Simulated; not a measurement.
## KAlGeH, a known structure type with other elements, at an estimated volume

```yaml
crystal:
  lattice:
    - [2.19420, 3.80046, 0.00000]
    - [-2.19420, 3.80046, 0.00000]
    - [0.00000, 0.00000, 5.26835]
  atoms:
    - { symbol: K, position: [0.00000, 0.00000, 0.00000] }
    - { symbol: Al, position: [0.66667, 0.66667, 0.53950] }
    - { symbol: Ge, position: [0.33333, 0.33333, 0.45510] }
    - { symbol: H, position: [0.66667, 0.66667, 0.87030] }
```

Single point with r2SCAN, no spin polarisation. Cutoff 500 eV, PAW datasets, 9×9×7 Γ-centred k mesh, fermi-dirac filling (width 0.1 eV).

**Question.** How is the charge shared?

**Answer.** Bader charges in e: K +0.77, Al +1.75, Ge -1.76, H -0.76. In the mean Al gives up most and Ge takes most.

**Question.** Which atom feels the largest force, and which way?

**Answer.** The largest is on H4: 0.59 eV/Å, components (0.00, 0.00, -0.59). It makes 0° with the line to a nearest neighbour, Al2 at 1.74 Å, pointing towards it.

**Question.** What does the stress say?

**Answer.** The pressure is -1.2 GPa (compression positive), so with the atoms held at these fractions the cell would first shrink.

**Question.** What happens at the Fermi level?

**Answer.** It is a metal, with about 3.5 states/eV a cell as the mean within 0.25 eV of the Fermi level, mostly Ge p (77 %).

**Question.** Is it stable against the elements?

**Answer.** -0.07 eV an atom against the elements' usual phases (free molecules for gases, crystals otherwise, with no correction for O₂ or N₂), so it is bound against them; other compounds may still compete. Relaxing would lower it.

Origin: a known structure type with other elements, at an estimated volume, so it need not be a known compound.

Cost: the run behind this (4 atoms in its input) took 76 s on one thread (processor not recorded). The program was a development build.
